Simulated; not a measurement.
## Guessed and relaxed cells of Ti2SnTe2

The guess for Ti2SnTe2 was proposed by analogy with related compounds (P6_3/mmc, No. 194). Its size is a guess.

start:

Space group P6_3/mmc (No. 194). a = 3.880 Å, b = 3.880 Å, c = 18.340 Å, α = 90.00°, β = 90.00°, γ = 120.00°
```json
{"atom": "Ti", "site": "4f", "symmetry": "3m.", "x": "0.6667", "y": "0.3333", "z": "0.8430"}
{"atom": "Sn", "site": "2b", "symmetry": "-6m2", "x": "0.0000", "y": "0.0000", "z": "0.7500"}
{"atom": "Te", "site": "4f", "symmetry": "3m.", "x": "0.3333", "y": "0.6667", "z": "0.9245"}
```

Level of theory: DFT PBE, scalar-relativistic, plane waves, PAW. Cutoff 420 eV, Gaussian smearing, Γ-centred meshes. Cell and atoms relax first on a coarse mesh, the cell is then made exact in the group found at 0.06 to 0.08 Å, and last on a converged mesh; the steps can't lower the symmetry of their start. No spin polarisation.

end:

Space group P6_3/mmc (No. 194). a = 3.860 Å, b = 3.860 Å, c = 20.864 Å, α = 90.00°, β = 90.00°, γ = 120.00°
```tsv
atom	site	symmetry	x	y	z
Ti	4f	3m.	0.6667	0.3333	0.8343
Sn	2b	-6m2	0.0000	0.0000	0.7500
Te	4f	3m.	0.3333	0.6667	0.9117
```

The symmetry stays P6_3/mmc (No. 194). The volume per atom grows by 12.6 %, from 23.9 to 26.9 Å³. The shortest distance goes from 2.69 Å (Ti–Te) to 2.75 Å (Ti–Te). The ratio c/a of the conventional cell changes by a factor of 1.14.

```json
{
 "Volume per atom": "26.9 Å³",
 "Density": "5.8 g/cm³",
 "Energy over the elements": "−0.47 eV/atom",
 "Gap on the 12×12×2 mesh of the 10-atom cell": "0 eV (a metal)"
}
```

The zero of energy is the elements' standard structures at the same level; no fitted shifts are applied. The references include grey tin. It lies below the elements, which doesn't yet make it stable against other compounds or structures.

The last run used Gaussian smearing of 0.10 eV. No dispersion correction is applied, so the spacing and binding between layers, chains or molecules are poorly described. These runs have no spin–orbit coupling, which can matter for Te. The reference form of Te is held partly by dispersion forces, which this level lacks. Symmetry constrained the relaxation, so the result can be a saddle point.

Wall times with 10 atoms in the input, where recorded: PBE single point, 49 s; PBE cell relaxation (2 runs), 56 s to 6 min each. They ran on one thread of Arm Neoverse V1. Launch command: `dft run input.yaml --threads 1 --pin off --max-ram 2560MiB --backend cpu --events-out ev --progress --plain --runs-dir out`. Each time covers all that its run computed. The hosts were shared, and the program was a development build.
